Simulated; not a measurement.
# What DFT gives for Zr₂Cu

```
Zr Cu
1.0
     3.12554    3.12554    0.00000
     4.68831    1.56277   -5.77841
     1.56277    4.68831   -5.77841
Zr Cu
4 2
Cartesian
  1.5628 1.5628 -1.9647
  6.2511 6.2511 -7.7431
  3.1255 3.1255 -3.8137
  7.8139 7.8139 -9.5922
  0.0000 0.0000 0.0000
  4.6883 4.6883 -5.7784
```

Single point with PBE, spin-orbit coupling. Cutoff 420 eV, PAW datasets, 5×5×5 Γ-centred k mesh, fermi-dirac filling (width 0.0804 eV).

The state carries no moments; the state need not be the lowest.

- Charges: Bader charges in e: Zr +0.50, Cu -0.87. In the mean Zr gives up most and Cu takes most. There are 4 density maxima away from the nuclei.
- Stress: The pressure is 8.7 GPa (compression positive), so with the atoms held at these fractions the cell would first expand; the forces are large, so a full relaxation may end otherwise. The principal stresses 7.8, 9.2, 9.2 GPa differ, so its shape would change too.
- Forces: The largest is on Zr1 (and as large on other atoms): 2.93 eV/Å, components (0.00, 0.00, 2.93). It makes 130° with the line to a nearest neighbour, Zr3 at 2.88 Å.
- Formation energy: 0.05 eV an atom against the elements' usual phases (free molecules for gases, crystals otherwise, with no correction for O₂ or N₂), too near zero to call. Relaxing would lower it.
- Electronic structure: It is a metal, with about 3.5 states/eV a cell as the mean within 0.25 eV of the Fermi level, mostly Zr d (73 %).

Origin: a known structure type with other elements, at an estimated volume, so it need not be a known compound. Caveats: the k mesh is coarse if the cell is a metal; atoms or cell far from equilibrium; the SCF threshold is loose for a stress.

Timing: the run behind this (6 atoms in its input) needed 5.9 min of wall time on 2 threads (processor not recorded). The program was a development build.
